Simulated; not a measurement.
The calculation used an electronic-structure code, DFT PBE, scalar-relativistic, plane waves, PAW. Cutoff 420 eV, Γ-centred meshes of about 0.25 Å⁻¹ or finer for metals and 0.3 Å⁻¹ for insulators (2π included), Gaussian smearing. No spin polarisation.

These relaxed cells of ScAl2N3 both derive from the rock-salt structure, more or less distorted, and differ in how Sc and Al are arranged on its sites.

Cell 1.

```cif
data_structure
_symmetry_space_group_name_H-M 'Immm'
_symmetry_Int_Tables_number 71
_cell_length_a 2.9735
_cell_length_b 4.3250
_cell_length_c 8.9185
_cell_angle_alpha 90.000
_cell_angle_beta 90.000
_cell_angle_gamma 90.000
_cell_volume 114.70
loop_
_atom_site_label
_atom_site_type_symbol
_atom_site_symmetry_multiplicity
_atom_site_Wyckoff_symbol
_atom_site_fract_x
_atom_site_fract_y
_atom_site_fract_z
_atom_site_occupancy
Sc1 Sc 2 a 0.00000 0.00000 0.00000 1
Al1 Al 4 i 0.00000 0.00000 0.66804 1
N1 N 4 j 0.50000 0.00000 0.82048 1
N2 N 2 d 0.00000 0.50000 0.00000 1
```

Cell 2.

```cif
data_structure
_symmetry_space_group_name_H-M 'P-3m1'
_symmetry_Int_Tables_number 164
_cell_length_a 2.9966
_cell_length_b 2.9966
_cell_length_c 7.3074
_cell_angle_alpha 90.000
_cell_angle_beta 90.000
_cell_angle_gamma 120.000
_cell_volume 56.83
loop_
_atom_site_label
_atom_site_type_symbol
_atom_site_symmetry_multiplicity
_atom_site_Wyckoff_symbol
_atom_site_fract_x
_atom_site_fract_y
_atom_site_fract_z
_atom_site_occupancy
Sc1 Sc 1 a 0.00000 0.00000 0.00000 1
Al1 Al 2 d 0.66667 0.33333 0.66047 1
N1 N 2 d 0.33333 0.66667 0.81603 1
N2 N 1 b 0.00000 0.00000 0.50000 1
```

Question: Which of the two orders is favoured, and by what margin per atom?

Answer: Cell 2 (P-3m1) is lower; cell 1 (Immm) lies 25 meV/atom higher. Cell 2, 9.5 Å³/atom, gap 1.07 eV on its mesh: Sc has 6 N at 2.19 Å, 6 Sc at 3.00 Å and 6 Al at 3.02 Å; around Al lie 6 N at 2.07–2.09 Å, 9 Al at 2.91–3.00 Å and 3 Sc at 3.02 Å; around N on a site of symmetry 3m lie 3 Al at 2.07 Å and 3 Sc at 2.19 Å; around N on a site of symmetry -3m lie 6 Al at 2.09 Å. Cell 1, 9.6 Å³/atom, gap 1.39 eV on its mesh: Sc is surrounded by 6 N at 2.16–2.18 Å, 10 Al at 2.96–3.02 Å and 2 Sc at 2.97 Å; around Al lie 6 N at 2.01–2.16 Å, 5 Sc at 2.96–3.02 Å and 7 Al at 2.97–3.00 Å; around N on a site of symmetry mm2 lie 2 Al at 2.01 Å, 2 Al at 2.16 Å and 2 Sc at 2.18 Å; N on a site of symmetry mmm has 4 Al at 2.11 Å and 2 Sc at 2.16 Å. Another cell of the search lies lower still, by 88 meV/atom.

Kohn–Sham gaps at this level usually fall short of measured ones. With atoms moved at random, cell 2 came back. Cell 1 had no clear such test and can be a saddle point. Other orderings may lie lower.

Cost: 3 of the runs behind this (PBE cell relaxation; inputs of 6 to 12 atoms) took 15 to 66 s of wall time each, on one thread of Intel Xeon 6975P-C (Granite Rapids). Launch command: `dft run input.yaml --threads 1 --pin off --max-ram 2560MiB --backend cpu --events-out ev --progress --plain --runs-dir out`. The hosts were shared with other jobs. The program was a development build.
